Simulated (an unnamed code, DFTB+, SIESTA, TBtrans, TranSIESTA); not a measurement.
# Transport through Li chain with one O atom in line (relaxed at zero bias, lead layers held), part 3 of 6

Which level of theory is enough for the transmission of Li chain with one O atom in line (relaxed at zero bias, lead layers held)? The current runs along the third cell vector; the first and last atoms are layers of the leads.

SIESTA 5.4.2, the unnamed code, TranSIESTA 5.4.2, TBtrans 5.4.2 and DFTB+ 25.1; PBE, numerical atomic orbitals (DZP), PseudoDojo norm-conserving files converted to PSML; other levels are named step by step (the session's first sound run).

So far. Step 4 (Bulk run of the lead): SIESTA lists orbital radii in bohr. The longest on the lead's atoms, 8.99 bohr, is 4.76 Å, so two such orbitals overlap up to 9.51 Å; the nearest atoms of layers two apart are 11.80 Å apart. The projectors of the pseudopotentials let the Hamiltonian reach a little farther than the overlap. Step 5 (The junction at zero bias, case PBE, DZP): The open region is not held to a fixed charge; it ends 0.11 electron over neutrality, which is much: levels can be shifted.

## (6) T(E) at 0 V, case PBE, DZP

This step: PBE, numerical atomic orbitals (DZP), PseudoDojo norm-conserving files converted to PSML; open system by non-equilibrium Green functions (TBtrans 5.4.2).

With the Hamiltonian fixed, the transmission follows on an energy grid along the real axis; no further self-consistency is needed.

Contents of TBT.fdf:

```
TS.Voltage 0 eV
%block TBT.k
  1 0 0 0.0
  0 1 0 0.0
  0 0 1 0.0
%endblock TBT.k
%block TBT.Contour.line
  from -2.0125 eV to 2.0125 eV
  delta 0.025 eV
  method mid-rule
%endblock TBT.Contour.line
TBT.T.Bulk true
TBT.DOS.Gf true
TBT.T.Eig 3
TBT.Elecs.Eta 0.0001 eV
TBT.DOS.A true
TBT.Current.Orb true
%include DEV.fdf
```

Started as:

```console
$ OMP_NUM_THREADS=1 mpirun -n 2 tbtrans TBT.fdf > dzp.tbt0.out
```

The log of the run:

```text
[set-up: chosen lines alone; mixer, timer, moment and ruler lines and repeats of a warning are left out throughout]
                           *  WELCOME TO TBtrans  *
reinit: Reading from file TBT.fdf
reinit: System Label: DEV
tbt: Number of transport k-points = 1
tbt: Electronic temperature (reference)             =  300.0000 K
tbt: No applied bias
tbt:           >> Electrodes <<
tbt: >> Left
tbt:   Chemical shift                               =    0.000000 eV
tbt:   Electronic temperature                       =  300.000000 K
tbt:   Electrode self-energy imaginary Eta          =  0.1000E-03 eV
tbt: >> Right
tbt:   Chemical shift                               =    0.000000 eV
tbt:   Electronic temperature                       =  300.000000 K
tbt:   Electrode self-energy imaginary Eta          =  0.1000E-03 eV
ts:              >> TBtrans contour <<
 Left principal cell is perfect!
 Right principal cell is perfect!
Region (5): [A]-device
  [ 4 -- 8 ]
  [ 1 -- 3 ]
  [ 9 -- 11 ]
Region (2): [TRI] device region
tbt: Estimated file size of DEV.TBT.nc: 1.002 MB
[...]
Currents (ensure entire Fermi function window):
Left -> Right, V [V] / I [A]:  0.00000     V /  0.00000     A
Left -> Right, V [V] / P [W]:  0.00000     V /  0.00000     W
```

This step gave:

```
transmission at the Fermi level : 3.63e-5
open channels of the lead       : 0.9995
conductance                     : 4.48e-5 G₀
thermopower                     : -125.3 μV/K
```

One spin; set to 0 where a lead has no channel. Transmission against energy, zero at the Fermi level:

```csv
energy (eV),transmission
-2.000,0
-1.900,0
-1.800,0
-1.700,0
-1.600,0
-1.500,0
-1.400,0
-1.300,0
-1.200,0
-1.100,0
-1.000,0
-0.900,0
-0.800,0
-0.700,2.0e-5
-0.600,7.1e-5
-0.500,1.1e-4
-0.400,1.1e-4
-0.300,7.5e-5
-0.200,2.5e-5
-0.100,1.1e-8
0.000,3.6e-5
0.100,1.5e-4
0.200,3.5e-4
0.300,6.2e-4
0.400,9.5e-4
0.500,0.00135
0.600,0.00181
0.700,0.00236
0.800,0.00304
0.900,0.00390
1.000,0.00506
1.100,0.00664
1.200,0.00892
1.300,0.0123
1.400,0.0170
1.475,0.0196
1.500,0.0184
1.600,0.00208
1.700,0.00378
1.800,0.00532
1.900,0.00677
2.000,0.00818
```

Mulliken DOS an atom, one spin over height of the atomic layer and energy from the Fermi level.

log10 of the mean of each cell in states/eV. Values, 12 rows by 5 columns:
```
 0.0 -1.4 -1.9 -1.4  0.0
-0.2 -0.8 -2.1 -0.8 -0.2
-0.3 -0.6 -2.3 -0.6 -0.3
-0.5 -0.7 -2.5 -0.7 -0.5
-0.5 -0.7 -2.5 -0.7 -0.5
-0.4 -0.7 -2.6 -0.7 -0.4
-0.3 -0.8 -2.2 -0.8 -0.3
-0.3 -1.0 -2.9 -1.0 -0.3
-1.4 -2.1 -1.8 -2.1 -1.4
-4.9 -5.6 -4.7 -5.6 -4.9
-4.9 -5.9 -5.2 -5.9 -4.9
-5.0 -6.0 -5.4 -6.0 -5.0
```
Columns: height of the atomic layer (Å) from 10.2 to 20.1 (not evenly spaced); rows upwards: energy from the Fermi level (eV) from -2 to 2.

One spin. Table of open channels of the lead by energy, zero at the Fermi level:

```csv
energy (eV),open channels of the lead
-0.800,9.5e-8
-0.700,0.998
-0.600,0.999
-0.500,0.999
-0.400,0.999
-0.300,0.999
-0.200,0.999
-0.100,0.999
0.000,0.999
0.100,1.000
0.200,1.000
0.300,1.000
0.400,1.000
0.500,1.000
0.600,1.000
0.700,1.000
0.800,1.000
0.900,1.000
1.000,1.000
1.100,1.000
1.200,1.000
1.300,0.999
1.400,0.999
1.500,2.99
1.600,2.00
1.700,2.00
1.800,2.00
1.900,2.00
2.000,2.00
```

One spin; device region. The density of states, device by energy, zero at the Fermi level; read off at these points:

energy (eV), density of states, device (states/eV) and a bar:
```
    -0.90       0.00 
    -0.80       0.00 
    -0.70       0.68 #########
    -0.60       0.94 ############
    -0.50       1.15 ###############
    -0.40       1.27 #################
    -0.30       1.31 #################
    -0.28       1.32 #################
    -0.20       1.31 #################
    -0.10       1.31 #################
     0.00       1.21 ################
     0.10       1.15 ###############
     0.20       1.09 ##############
     0.30       1.04 ##############
     0.40       1.00 #############
     0.50       0.99 #############
     0.60       0.99 #############
     0.70       1.01 #############
     0.80       1.04 ##############
     0.90       1.10 ###############
     1.00       1.18 ################
     1.10       1.29 #################
     1.20       1.44 ###################
     1.30       1.62 #####################
     1.40       1.84 ########################
     1.50       2.20 #############################
     1.52       2.27 ##############################
     1.60       1.30 #################
     1.70       1.67 ######################
     1.80       1.88 #########################
     1.90       2.00 ##########################
     2.00       2.07 ###########################
```

The eigenchannel transmission by energy, zero at the Fermi level:

```csv
energy (eV),channel 1,channel 2,channel 3
-2.000,2.9e-15,2.1e-15,2.0e-16
-1.900,3.2e-15,2.0e-15,1.8e-16
-1.800,3.5e-15,1.9e-15,1.6e-16
-1.700,3.8e-15,1.8e-15,1.5e-16
-1.600,4.3e-15,1.8e-15,1.4e-16
-1.500,4.8e-15,1.8e-15,1.3e-16
-1.400,5.3e-15,1.9e-15,1.2e-16
-1.300,6.0e-15,2.2e-15,1.0e-16
-1.200,6.8e-15,3.0e-15,9.1e-17
-1.100,7.5e-15,4.9e-15,7.8e-17
-1.000,1.2e-14,8.1e-15,6.3e-17
-0.900,5.7e-14,8.6e-15,9.4e-17
-0.800,1.0e-12,8.6e-15,1.0e-15
-0.700,2.0e-5,3.6e-12,4.9e-15
-0.600,7.1e-5,6.9e-14,1.2e-15
-0.500,1.1e-4,7.5e-14,8.7e-16
-0.400,1.1e-4,1.1e-13,1.1e-16
-0.300,7.5e-5,2.1e-13,2.8e-16
-0.200,2.5e-5,7.5e-13,2.1e-15
-0.100,8.9e-9,2.2e-9,2.8e-13
0.000,3.6e-5,5.3e-13,1.1e-14
0.100,1.5e-4,1.1e-13,3.6e-15
0.200,3.5e-4,4.2e-14,2.3e-15
0.300,6.2e-4,2.0e-14,1.9e-15
0.400,9.5e-4,1.0e-14,1.9e-15
0.500,0.00135,6.0e-15,2.2e-15
0.600,0.00181,3.7e-15,2.7e-15
0.700,0.00236,3.8e-15,3.8e-15
0.800,0.00304,6.1e-15,6.1e-15
0.900,0.00390,1.1e-14,1.1e-14
1.000,0.00506,2.4e-14,2.4e-14
1.100,0.00664,6.0e-14,6.0e-14
1.200,0.00892,1.9e-13,1.9e-13
1.300,0.0123,8.9e-13,8.9e-13
1.400,0.0170,8.3e-12,8.3e-12
1.500,0.0183,6.7e-5,6.7e-5
1.600,0.00104,0.00104,1.4e-9
1.700,0.00189,0.00189,9.1e-11
1.800,0.00266,0.00266,2.2e-11
1.900,0.00338,0.00338,8.7e-12
2.000,0.00409,0.00409,4.5e-12
```

The conductance is 4.5e-5 G0. That is a thermal mean; T at the Fermi level itself gives 3.6e-5 G0. By hand: With G0 = 2e²/h = 77.48 µS, G = 4.5e-5 × 77.48 µS = 0.00347 µS, a resistance of 288 MΩ.

## (7) Self-consistent junction under bias, bias 0.5 V

This step: PBE, numerical atomic orbitals (DZP), PseudoDojo norm-conserving files converted to PSML; open system by non-equilibrium Green functions (TranSIESTA 5.4.2).

The lower lead's level is set to +0.25 eV and the upper one's to -0.25 eV. The run starts from the density of the voltage before, since a large jump in bias often fails to converge.

Contents of DEV.fdf:

```
SystemLabel DEV
NumberOfAtoms 11
NumberOfSpecies 2
%block ChemicalSpeciesLabel
  1 3 Li
  2 8 O
%endblock ChemicalSpeciesLabel
LatticeConstant 1.0 Ang
%block LatticeVectors
  9.000000 0.000000 0.000000
  0.000000 9.000000 0.000000
  0.000000 0.000000 30.277200
%endblock LatticeVectors
AtomicCoordinatesFormat Ang
%block AtomicCoordinatesAndAtomicSpecies
  4.500000 4.500000 1.475000 1
  4.500000 4.500000 4.425000 1
  4.500000 4.500000 7.375000 1
  4.500000 4.500000 10.205235 1
  4.500000 4.500000 13.491966 1
  4.500000 4.500000 15.138601 2
  4.500000 4.500000 16.785237 1
  4.500000 4.500000 20.071964 1
  4.500000 4.500000 22.902200 1
  4.500000 4.500000 25.852200 1
  4.500000 4.500000 28.802200 1
%endblock AtomicCoordinatesAndAtomicSpecies
XC.Functional GGA
XC.Authors PBE
PAO.BasisSize DZP
PAO.EnergyShift 0.01 Ry
PAO.SplitNorm 0.15
Mesh.Cutoff 300 Ry
ElectronicTemperature 300 K
Spin non-polarized
MaxSCFIterations 120
SCF.MustConverge true
SCF.DM.Tolerance 0.002
SCF.H.Tolerance 0.03 eV
TS.SCF.DM.Tolerance 0.0001
TS.SCF.H.Tolerance 3.675e-04 Ry
SCF.Mixer.Method Pulay
SCF.Mixer.Weight 0.1
SCF.Mixer.History 4
WriteMullikenPop 1
PAO.Polarization.NonPerturbative true
%block kgrid.MonkhorstPack
  1 0 0 0.0
  0 1 0 0.0
  0 0 5 0.0
%endblock kgrid.MonkhorstPack
%block TS.Elecs
  Left
  Right
%endblock TS.Elecs
%block TS.Elec.Left
  HS ELEC.TSHS
  DM-init bulk
  chemical-potential Left
  semi-inf-direction -A3
  electrode-position 1
  bulk true
  Eta 0.0001 eV
  Out-of-core true
  tbt.Out-of-core false
%endblock TS.Elec.Left
%block TS.Elec.Right
  HS ELEC.TSHS
  DM-init bulk
  chemical-potential Right
  semi-inf-direction +A3
  electrode-position end -1
  bulk true
  Eta 0.0001 eV
  Out-of-core true
  tbt.Out-of-core false
%endblock TS.Elec.Right
%block TS.ChemPots
  Left
  Right
%endblock TS.ChemPots
%block TS.ChemPot.Left
  mu V/2
  contour.eq
    begin
      C-Left
      T-Left
    end
%endblock TS.ChemPot.Left
%block TS.Contour.C-Left
  part circle
  from -70.0 eV + V/2 to -10 kT + V/2
  points 40
  method g-legendre
%endblock TS.Contour.C-Left
%block TS.Contour.T-Left
  part tail
  from prev to inf
  points 10
  method g-fermi
%endblock TS.Contour.T-Left
%block TS.ChemPot.Right
  mu -V/2
  contour.eq
    begin
      C-Right
      T-Right
    end
%endblock TS.ChemPot.Right
%block TS.Contour.C-Right
  part circle
  from -70.0 eV - V/2 to -10 kT - V/2
  points 40
  method g-legendre
%endblock TS.Contour.C-Right
%block TS.Contour.T-Right
  part tail
  from prev to inf
  points 10
  method g-fermi
%endblock TS.Contour.T-Right
TS.Elecs.Neglect.Principal true
TS.Contours.Eq.Pole 2.5 eV
%block TS.Contours.nEq
  neq
%endblock TS.Contours.nEq
%block TS.Contour.nEq.neq
  part line
  from -|V|/2 - 5 kT to |V|/2 + 5 kT
  delta 0.02 eV
  method mid-rule
%endblock TS.Contour.nEq.neq
SaveElectrostaticPotential true
DM.UseSaveDM true
SolutionMethod transiesta
TS.Voltage 0.5 eV
TS.SCF.dQ.Converge false
TS.Contours.nEq.Eta 0.005 eV
```

Started as:

```console
$ OMP_NUM_THREADS=1 mpirun -n 2 siesta DEV.fdf > dzp.scf0.5.out
```

The log of the run:

```text
[set-up: chosen lines alone; mixer, timer, moment and ruler lines and repeats of a warning are left out throughout]
                           *  WELCOME TO SIESTA  *
reinit: Reading from file DEV.fdf
reinit: System Label: DEV
Semicore shell(s) with  2 electrons included in the valence for Li
# WARNING: This information might be incomplete!
siesta: System type = bulk
initatomlists: Number of atoms, orbitals, and projectors:     11    73    93
redata: Spin configuration                          = none
redata: Mesh Cutoff                                 =   300.0000 Ry
redata: Max. number of SCF Iter                     =      120
Total number of electrons:    36.000000
siesta: k-grid: Number of k-points = 3
ts: Voltage                                         =    0.5000 Volts
ts: Electronic temperature                          =  300.000000 K
ts: Solution method                                 =    BTD
ts:           >> Electrodes <<
ts: >> Left
ts:   Semi-infinite direction for electrode         = negative wrt. E3
ts:   Chemical shift                                =    0.250000 eV
ts:   Electronic temperature                        =  300.000000 K
ts:   Bulk H, S in electrode region                 =    T
ts: >> Right
ts:   Semi-infinite direction for electrode         = positive wrt. E3
ts:   Chemical shift                                =   -0.250000 eV
ts:   Electronic temperature                        =  300.000000 K
ts:   Bulk H, S in electrode region                 =    T
ts:            >> Residual contour <<
ts:    Number of poles                              =   16
ts:    Number of poles                              =   16
ts:          >> Equilibrium contour <<
ts:         >> non-Equilibrium contour <<
 Left principal cell is perfect!
 Right principal cell is perfect!
Attempting to read DM, EDM from TSDE file... Succeeded...
                     *  WELCOME TO TRANSIESTA  *
InitMesh: MESH = 96 x 96 x 320 = 2949120
InitMesh: Mesh cutoff (required, used) =   300.000   308.724 Ry
[...]
transiesta: Charge distribution, target =     36.00000
Total charge                  [Q]  :     36.11115
Device                        [D]  :     17.53358
Left                          [E1] :     8.48522
Left                 / device [C1] :     0.54617
Right                         [E2] :     8.48522
Right                / device [C2] :     0.54617
Other                         [O]  :      0.51478
Excess charge                [dQ]  :  1.11152E-01
ts-q:         D        E1        C1        E2        C2         dQ
ts-q:    15.846     8.485     0.553     8.485     0.481 -0.164E+01
[...]
iscf     Eharris(eV)        E_KS(eV)     FreeEng(eV)     dDmax    Ef(eV) dHmax(eV)
ts-scf:    1    -2401.357427    -2455.484057    -2455.484057  0.774796 -3.322031 34.999684
ts-q:    20.243     8.485     0.513     8.485     0.544  0.279E+01
ts-scf:    2    -2422.392645    -2479.510900    -2479.510900  0.961630 -3.322031 26.229831
ts-q:    18.229     8.485     0.518     8.485     0.544  0.776E+00
ts-scf:    3    -2483.662522    -2481.952119    -2481.952119  0.281889 -3.322031 13.626058
ts-q:    18.001     8.485     0.528     8.485     0.548  0.562E+00
ts-scf:    4    -2482.559166    -2482.167194    -2482.167194  0.032394 -3.322031 10.267326
ts-q:    17.818     8.485     0.540     8.485     0.548  0.391E+00
ts-scf:    5    -2482.757980    -2482.521816    -2482.521816  0.052505 -3.322031  5.132305
ts-q:    14.189     8.485     0.543     8.485     0.540 -0.324E+01
ts-scf:    6    -2185.934116    -2393.455054    -2393.455054  1.630284 -3.322031 69.865884
ts-q:    17.756     8.485     0.540     8.485     0.545  0.326E+00
ts-scf:    7    -2482.915546    -2482.354456    -2482.354456  1.624615 -3.322031  4.529312
ts-q:    17.768     8.485     0.540     8.485     0.545  0.338E+00
ts-scf:    8    -2482.344407    -2482.355500    -2482.355500  0.004773 -3.322031  4.926477
ts-q:    17.766     8.485     0.540     8.485     0.545  0.337E+00
ts-scf:    9    -2482.376730    -2482.365761    -2482.365761  0.002844 -3.322031  4.811562
ts-q:    17.760     8.485     0.541     8.485     0.546  0.332E+00
ts-scf:   10    -2482.364673    -2482.363199    -2482.363199  0.004142 -3.322031  4.673318
ts-q:    13.584     8.485     0.549     8.485     0.545 -0.384E+01
ts-scf:   11    -2084.239359    -2362.741240    -2362.741240  1.905825 -3.322031 81.494265
ts-q:    17.746     8.485     0.542     8.485     0.546  0.319E+00
[... further lines left out ...]
ts-q:    17.328     8.485     0.543     8.485     0.546 -0.983E-01
ts-scf:   18    -2480.050716    -2480.736040    -2480.736040  0.044313 -3.322031  4.292136
ts-q:    17.656     8.485     0.542     8.485     0.546  0.229E+00
ts-scf:   19    -2482.713665    -2482.180341    -2482.180341  0.153870 -3.322031  2.569175
ts-q:    17.584     8.485     0.542     8.485     0.546  0.158E+00
ts-scf:   20    -2481.795404    -2481.992241    -2481.992241  0.034234 -3.322031  1.068285
ts-q:    17.514     8.485     0.542     8.485     0.547  0.880E-01
ts-scf:   21    -2481.451222    -2481.732403    -2481.732403  0.033019 -3.322031  0.398606
ts-q:    17.526     8.485     0.542     8.485     0.546  0.100E+00
ts-scf:   22    -2481.824871    -2481.780402    -2481.780402  0.005797 -3.322031  0.145884
ts-q:    17.527     8.485     0.542     8.485     0.546  0.101E+00
ts-scf:   23    -2481.780524    -2481.780538    -2481.780538  0.000342 -3.322031  0.133544
ts-q:    17.537     8.485     0.542     8.485     0.546  0.110E+00
ts-scf:   24    -2481.852658    -2481.818017    -2481.818017  0.004574 -3.322031  0.084239
ts-q:    17.536     8.485     0.542     8.485     0.546  0.110E+00
ts-scf:   25    -2481.811051    -2481.814431    -2481.814431  0.000453 -3.322031  0.068824
ts-q:    17.534     8.485     0.542     8.485     0.546  0.107E+00
ts-scf:   26    -2481.793906    -2481.803929    -2481.803929  0.001066 -3.322031  0.018951
ts-q:    17.533     8.485     0.542     8.485     0.546  0.107E+00
ts-scf:   27    -2481.802132    -2481.803005    -2481.803005  0.000133 -3.322031  0.011260
ts-q:    17.533     8.485     0.542     8.485     0.546  0.107E+00
ts-scf:   28    -2481.802997    -2481.802999    -2481.802999  0.000108 -3.322031  0.005918
ts-q:    17.533     8.485     0.542     8.485     0.546  0.107E+00
ts-scf:   29    -2481.801893    -2481.802429    -2481.802429  0.000060 -3.322031  0.001974
SCF Convergence by DM+H criterion
max |DM_out - DM_in|         :     0.0000603287
max |H_out - H_in|      (eV) :     0.0019737686
     Q(TS) - Q(dev)          :     0.1066736100
SCF cycle converged after 29 iterations
[...]
siesta: E_KS(eV) =            -2397.2760
[...]
Max    0.210812    constrained
[...]
Max    0.210812    constrained
[...]
transiesta: Charge distribution, target =     36.00000
Total charge                  [Q]  :     36.10667
Device                        [D]  :     17.53295
Left                          [E1] :     8.48522
Left                 / device [C1] :     0.54211
Right                         [E2] :     8.48522
Right                / device [C2] :     0.54638
Other                         [O]  :      0.51478
Excess charge                [dQ]  :  1.06674E-01
[...]
siesta: Final energy (eV):
siesta:  Band Struct. =   -1107.643960
siesta:       Kinetic =    1711.512103
siesta:       Hartree =    1431.208960
siesta:         Edftu =       0.000000
siesta:       Eso     =       0.000000
siesta:    Ext. field =       0.000000
siesta:         Exch. =    -529.116524
siesta:         Corr. =     -27.847616
siesta:     Bulk bias =       0.000000
siesta:   Exch.-corr. =    -556.964140
siesta:  Ion-electron =   -4985.096552
siesta:       Ion-ion =       2.063668
siesta:       Ekinion =       0.000000
siesta: D3 dispersion =       0.000000
siesta:         Total =   -2397.275962
ts:         E-dN  =       1.185555
ts:     Band Stru =    -470.835322
ts:       Kinetic =     866.808971
ts:      Ion-elec =   -4224.919888
ts:         Total =   -2481.802429
siesta:         Fermi =      -3.322031
siesta: Atomic forces (eV/Ang):
siesta:      1    0.000000    0.000000   -0.091197
siesta:      2    0.000000    0.000000   -0.010253
siesta:      3    0.000000    0.000000    0.142303
siesta:      4    0.000000    0.000000   -0.069129
siesta:      5    0.000000    0.000000   -0.153212
siesta:      6    0.000000    0.000000    0.210812
siesta:      7    0.000000    0.000000   -0.085735
siesta:      8    0.000000    0.000000    0.092813
siesta:      9    0.000000    0.000000   -0.014319
siesta:     10    0.000000    0.000000    0.026205
siesta:     11    0.000000    0.000000   -0.064864
siesta: ----------------------------------------
siesta:    Tot    0.000000    0.000000   -0.016577
[...]
WARNING: BASIS_ENTHALPY and BASIS_HARRIS_ENTHALPY files are deprecated. They will be removed in future releases.
[...]
Mulliken Atomic Populations:
Atom #   charge [q] valence [e]  Species
     1    -0.000000    3.000000  Li
     2    -0.001458    3.001458  Li
     3    -0.012209    3.012209  Li
     4     0.048182    2.951818  Li
     5     0.216599    2.783401  Li
     6    -0.630103    6.630103  O
     7     0.203590    2.796410  Li
     8     0.084530    2.915470  Li
     9    -0.013924    3.013924  Li
    10    -0.001881    3.001881  Li
    11    -0.000000    3.000000  Li
--------------------
 Total    -0.106674
dhscf: Vacuum level (max, mean) =    0.652707    0.097734 eV
[...]
Job completed
Job completed
```

Numbers from this step:

| Quantity | Value |
| --- | --- |
| excess charge of the open region | 0.107 e |

Electrostatic, mean over the points within 1.5 Å of the atoms' projections. The potential energy less that at 0 V, bias 0.5 V by z:

z (Å), potential energy less that at 0 V, bias 0.5 V (eV) and a bar from the least value:
```
        0      0.250 #######################
        1      0.247 #######################
        2      0.243 #######################
        3      0.239 #######################
        4      0.234 ######################
        5      0.229 ######################
        6      0.223 ######################
        7      0.216 ######################
        8      0.208 #####################
        9      0.233 ######################
       10      0.328 ##########################
       11      0.410 ##############################
       12      0.349 ###########################
       13      0.105 #################
       14     -0.156 ######
       15     -0.245 ##
       16     -0.216 ###
       17     -0.229 ##
       18     -0.266 #
       19     -0.284 
       20     -0.275 
       21     -0.255 #
       22     -0.244 ##
       23     -0.242 ##
       24     -0.241 ##
       25     -0.241 ##
       26     -0.242 ##
       27     -0.243 ##
       28     -0.245 ##
       29     -0.248 ##
       30     -0.251 #
```

The open region is not held to a fixed charge; it ends 0.11 electron over neutrality, which is much: levels can be shifted. The potential in the middle of the channel lies nearer to the level of the second (high z) lead than halfway; the runs don't show the cause. The potential overshoots the leads' levels inside the junction.

(Continued in part 4 of 6.)

[Logs are printed without paths, hosts, clocks, repeated set-up lines and the standing remarks that a program may print on its own settings, such as how far it seeks lower states.]

[Hosts, paths, dates, database ids (printed as entryN), source tags and the programs' standing remarks are cut or masked in the printed files.]

[The hand estimate by Mott's formula is printed only where it lies within 25 % of the full integral.]
